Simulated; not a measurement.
5 guesses for Zr4ScO and where they end

Method: DFT PBE, scalar-relativistic, plane waves, PAW. Settings: cutoff 420 eV, Γ-centred meshes spaced at most about 0.3 Å⁻¹, and about 0.25 Å⁻¹ or finer for metals (2π included), Gaussian smearing. No spin polarisation in the final relaxations.

Each guess was relaxed in cell and atoms at zero pressure, within the symmetry of its start. Temperature and zero-point effects are left out. Coordination counts Sc or Zr atoms around O (for each partner element, those within 1.25 times its shortest distance or 1.15 times the sum of covalent radii, where it is the nearest in units of that sum or under 1.3; the shortest distance is added where it is long for a bond).

```tsv
guess	made from	start group	V start (Å³/atom)	end group	V end (Å³/atom)	coordination at the end	gap on mesh (eV)	E over the lowest end (meV/atom)
1	TaTiB4 type	P6/mmm	13.6	P6/mmm	21.0	O 2	0	820
2	random cell	F-43m	18.2	?	?	?	?	?
3	HoCdCu4 type	F-43m	14.4	F-43m	22.8	O 12 from 3.4 Å	0	1141
4	Hf4AgPd type	P4/mmm	16.5	P4/mmm	19.4	O 8	0	0
5	HfZrB4 type	Pmmm	14.2	Pmmm	23.2	O 4	0	428
```

Guess 2 as it starts:

```yaml
crystal:
  lattice:
    - [0.00000, 3.79551, 3.79551]
    - [3.79551, 0.00000, 3.79551]
    - [3.79551, 3.79551, 0.00000]
  atoms:
    - { symbol: Zr, position: [0.58973, 0.58973, 0.58973] }
    - { symbol: Zr, position: [0.58973, 0.58973, 0.23081] }
    - { symbol: Zr, position: [0.58973, 0.23081, 0.58973] }
    - { symbol: Zr, position: [0.23081, 0.58973, 0.58973] }
    - { symbol: Sc, position: [0.25000, 0.25000, 0.25000] }
    - { symbol: O, position: [0.75000, 0.75000, 0.75000] }
```

**Question.** Fill in the missing row: what does this guess relax into, and where does it rank?

**Answer.** It ends in space group F-43m (No. 216), with a = 8.984 Å, 30.2 Å³/atom and no gap. It lies 0.57 eV/atom over the lowest end, above guess 5 and below guess 1. Counting Sc or Zr atoms around O, this end has O 4 and the lowest (guess 4) has O 8.

```
Zr Sc O
1.0
     0.00000    4.49185    4.49185
     4.49185    0.00000    4.49185
     4.49185    4.49185    0.00000
Zr Sc O
4 1 1
Direct
  0.15186 0.61605 0.61605
  0.61605 0.15186 0.61605
  0.61605 0.61605 0.15186
  0.61605 0.61605 0.61605
  0.25000 0.25000 0.25000
  0.75000 0.75000 0.75000
```

The zero of energy is the elements' standard structures at the same level (O₂ as a molecule); no fitted shifts are applied.

**Question.** Is the lowest end bound against the elements?

**Answer.** Yes: its formation energy is −0.50 eV/atom. A negative formation energy is needed for stability but isn't enough: competing phases decide.

Cells relaxed within their symmetry can be saddle points. A lower structure may well exist outside this small set. Some structure types and database cells were kept out of the candidates from the start, so a known form may be missing.

Timing: 5 of the runs behind this (PBE cell relaxation; inputs of 6 atoms) took 34 s to 2 min of wall time each (median 94 s), on one thread of Intel Xeon 6975P-C (Granite Rapids). Launch command: `dft run input.yaml --threads 1 --pin off --max-ram 2560MiB --backend cpu --events-out ev --progress --plain --runs-dir out`. The hosts were shared, so the times are rough. The program was a development build.
